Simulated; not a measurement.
input.yaml

```yaml
crystal:
  lattice:
    - [3.1963560301, 0.0, 0.0]
    - [-1.5981780151, 2.7681255216, 0.0]
    - [0.0, 0.0, 5.3183710578]
  atoms:
    - { symbol: Sn, position: [0.3333333333, 0.6666666667, 0.25] }
    - { symbol: Sn, position: [0.6666666667, 0.3333333333, 0.75] }
hamiltonian:
  xc: lda
  pseudopotentials:
    kind: paw
    paw:
      Sn: "pseudopotentials/Sn.paw"
basis:
  ecutwfc: 420
  fft_grid_basis: typed
kpoints:
  mp_grid: { grid: [12, 12, 7], shift: [0, 0, 0] }
magnetization:
  spin_polarized: false
scf:
  occupations: { method: fermi_dirac, width: 0.1 }
  lower_state_search: "off"
output:
  stress: true
```

Terminal output

```
Warning: the record states the generating functional pbe (its physics header spells it `PBE`), which answers neither for hamiltonian.xc's functional nor for the lda family's — results may be inconsistent (PPs are generated against a specific XC)
Engine: dft, x86_64-unknown-linux-gnu
Pseudopotentials: kind: paw
Pseudopotential: Sn, paw, valence charge 14, recommended cutoff 420 eV (normal) 
Functional definition: SPW92
  exchange = slater_x
  correlation = pw_c
Crystal: 2 atoms, lattice volume = 47.056 Å³
Basis set: ecut = 420 eV, 929 PW (Γ)
Bands: 18, of which v1, the nominal top of the filled ones, is band 14 counted from 1 (13 counted from 0)
Symmetry: 24 space group operations
Space group: P63/mmc (ITA 194), of the structure as read, at distance tolerance 3.6e-5 Å
k-points: 76 of 1008
Non-local potential: Sn, projectors of the file, l = 0: 2, l = 1: 2, l = 2: 2, l = 3: 2
PAW form: soft (Blöchl's): semilocal exchange-correlation on the pseudo side does not see the compensation charge
PAW frozen core: Sn, regenerated for the run's functional, and the local potential with it (the file was generated under x = pbe(κ = 0.804, μ = 0.2195149727645171), c = pbe(β = 0.06672455060314922))
PAW one-centre angular grid: Sn, 590 points (default); XC on 64 Gauss nodes
Initial density: superposition of atomic densities (neutral atoms: chi_scale 0, normalization atom), corrected by the library's trained network
Initial wavefunctions: pseudopotential atomic-orbital guess
Functional: x = slater, c = lda
SCF iter   1: F=—  HF=-11758.926861 eV  |F-HF|=—  |Δ(HF+E_count)|=         —  Δρ=7.30e-3  dr2=1.14e-2  ethr=1.77e-3  ⟨swp⟩=5.5  Hψ=6646  notcnv=0
SCF iter   2: F=—  HF=-11758.921384 eV  |F-HF|=—  |Δ(HF+E_count)|=   5.48e-3  Δρ=3.85e-3  dr2=3.46e-3  ethr=4.08e-5  ⟨swp⟩=1.3  Hψ=2034  notcnv=0
SCF iter   3: F=—  HF=-11758.920297 eV  |F-HF|=—  |Δ(HF+E_count)|=   1.09e-3  Δρ=5.97e-4  dr2=2.26e-4  ethr=1.23e-5  ⟨swp⟩=2.0  Hψ=2109  notcnv=0
SCF iter   4: F=—  HF=-11758.920239 eV  |F-HF|=—  |Δ(HF+E_count)|=   5.72e-5  Δρ=2.58e-4  dr2=1.80e-5  ethr=8.07e-7  ⟨swp⟩=2.0  Hψ=2426  notcnv=0
SCF iter   5: F=—  HF=-11758.920227 eV  |F-HF|=—  |Δ(HF+E_count)|=   1.20e-5  Δρ=1.33e-4  dr2=5.82e-6  ethr=6.43e-8  ⟨swp⟩=2.0  Hψ=2428  notcnv=0
SCF iter   6: F=—  HF=-11758.920224 eV  |F-HF|=—  |Δ(HF+E_count)|=   3.37e-6  Δρ=3.50e-5  dr2=4.45e-7  ethr=2.08e-8  ⟨swp⟩=2.1  Hψ=2197  notcnv=0
SCF iter   7: F=-11758.920224 eV  HF=-11758.920224 eV  |F-HF|=1.76e-9  |Δ(HF+E_count)|=   2.51e-7  Δρ=2.98e-6  dr2=3.45e-9  ethr=3.57e-10  ⟨swp⟩=4.8  Hψ=5058  notcnv=0
SCF 1 converged in 7 iterations: F = -11758.920224 eV  dr2 = 3.45e-9
SCF converged after 7 iterations
Free energy (F): -11758.920224 eV
Harris-Foulkes:  -11758.920224 eV  (|F-HF|=1.76e-9)
Internal energy: -11758.882489 eV  (E = F + TS)
E sigma→0 (E₀):  -11758.901357 eV
Entropy (-TS):   -0.037735 eV (-18.867 meV/atom)
Fermi energy:    12.815134 eV
--- Per-component energies (eV) ---
  E_band       = -109.617520
  E_kinetic    = 378.812808
  E_local      = -1453.639784  (includes V_loc(G=0)·N_el)
  E_nonlocal   = -56.353511
  E_hartree    = 964.051657
  E_xc         = -761.091276
  E_vxc        = -200.869638  (∫ρ·V_xc dr)
  E_paw        = -7986.949004  (= ΣΔE_a)
  E_vpaw       = -705.668930  (= ΣTr[D̂ρ^β])
  E_aug_tail   = -0.000001  (compensation charges beyond the density's cutoff)
  E_ewald      = -2844.563175
  E_core_change = 0.849796  (= ΣΔE_core)
  E_smearing   = -0.037735  (= −TS)
  E_closure    = 0.000000  (closes the sum)
  Σ components = -11758.920224   (vs F -11758.920224, Δ=0.00e0)
--- Stress (GPa, compression-positive) ---
        6.758199       0.000000       0.000000
        0.000000       6.758199       0.000000
        0.000000       0.000000       4.278790
  P = ⅓ Tr σ = 5.9317 GPa (59.317 kbar)
```

Time and hardware: the run behind this (2 atoms in its input) needed 1.6 s of wall time on 2 threads of Intel Xeon Platinum 8488C (Sapphire Rapids). The host was shared with other jobs. The program was a development build.
